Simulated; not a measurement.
## BaF2 (fluorite) under strain

BaF2 (fluorite), relaxed with r2SCAN. Space group Fm-3m (No. 225), cubic; a = 6.194 Å in the conventional setting, 19.81 Å³ an atom. Around Ba lie 8 F at 2.68 Å; around F lie 4 Ba at 2.68 Å.

The axes x, y and z are those of this cell:
```
Ba F
1.0
     0.00000    3.09716    3.09716
     3.09716    0.00000    3.09716
     3.09716    3.09716    0.00000
Ba F
1 2
Direct
  0.00000 0.00000 0.00000
  0.25000 0.25000 0.25000
  0.75000 0.75000 0.75000
```

Unstrained: With PBE the valence top lies at Γ–K (0.61 of the way from Γ) and the conduction bottom at Γ, 6.840 eV higher; the smallest vertical gap, at Γ, is 6.940 eV. With r2SCAN the valence top lies at Γ–K (0.61 of the way from Γ) and the conduction bottom at Γ, 7.412 eV higher; the smallest vertical gap, at Γ, is 7.516 eV. The HSE06 gap is indirect, 8.765 eV (Γ–K (0.61 of the way from Γ) to Γ), below the direct gap of 8.876 eV at Γ. Meshes: PBE 8×8×8, r2SCAN 8×8×8, HSE06 6×6×6. Strains are changes of length per length, and xy shears are angles. After each strain the atoms were relaxed again with r2SCAN in this cell and within any symmetry left, so distortions that break it or need a larger cell weren't tested; points keep the names that they have in the unstrained zone. No spin polarisation and no zero-point or thermal motion.

Changes of the least gap in eV (an overlap counts as a negative gap):
```
                                                                   strain  volume change (%)  space group     PBE  r2SCAN   HSE06  energy rise, r2SCAN (meV/atom)
                              xy shear, engineering strain (angle) +5.0 %               -0.1         Immm  -0.016  -0.015  -0.018                             4.1
epitaxial -5.0 % in the plane normal to [111], free normal strain +4.82 %               -5.4         R-3m  +0.210  +0.203  +0.206                            34.3
                                         isotropic -4.0 % on every length              -11.5        Fm-3m  +0.535  +0.508  +0.539                            63.6
                                              uniaxial +2.0 % along [111]               +2.0         R-3m  -0.092  -0.087  -0.094                             2.3
                                                  uniaxial -1.0 % along x               -1.0       I4/mmm  +0.034  +0.033  +0.037                             0.6
```

Xy shear, engineering strain (angle) +5.0 %. HSE06: the gap goes from 8.765 to 8.747 eV (-0.018 eV); the edges go from Γ–K (0.61) → Γ to Γ–K (0.58) → Γ. Stress change with r2SCAN, compression positive: xx +0.04, yy +0.04, zz +0.08, xy -1.32 GPa.

Epitaxial -5.0 % in the plane normal to [111], free normal strain +4.82 %. HSE06: the gap goes from 8.765 to 8.971 eV (+0.206 eV); the edges go from Γ–K (0.61) → Γ to Γ–K (0.64) → Γ. Stress change with r2SCAN, compression positive: xx +3.88, yy +3.88, zz +3.88, xy -1.94, xz -1.94, yz -1.94 GPa.

Isotropic -4.0 % on every length. HSE06: the gap goes from 8.765 to 9.304 eV (+0.539 eV); the edges go from Γ–K (0.61) → Γ to Γ–K (0.65) → Γ. Stress change with r2SCAN, compression positive: xx +10.00, yy +10.00, zz +10.00 GPa.

Uniaxial +2.0 % along [111], other directions held. HSE06: the gap goes from 8.765 to 8.671 eV (-0.094 eV). Stress change with r2SCAN, compression positive: xx -1.15, yy -1.15, zz -1.15, xy -0.33, xz -0.33, yz -0.33 GPa.

Uniaxial -1.0 % along x, other directions held. HSE06: the gap goes from 8.765 to 8.802 eV (+0.037 eV). Stress change with r2SCAN, compression positive: xx +0.95, yy +0.46, zz +0.46 GPa.

The runs are scalar-relativistic, without spin-orbit coupling.

Where an edge lies off the special points, it is a point of the mesh or the k point where a search put PBE's edge or least direct gap, reused for the other functionals, whose own edges may lie a little apart.

The meshes of the hybrids are coarse, so their gaps aren't converged to the digits shown.

Wall times with 3 atoms in the input: PBE single point (6 runs), 0.68 to 1.6 s each; r2SCAN single point (6 runs), 1.5 to 3.9 s each; HSE06 single point (6 runs), 33 to 52 s each. They ran on 4 threads of Arm Neoverse V2. Launch command: `dft run input.yaml --threads 4 --pin off --max-ram 4608MiB --backend cpu --events-out ev --progress --plain --runs-dir out`. The times give a sense of scale, and aren't a controlled comparison. The hosts were shared with other jobs. The program was a development build.
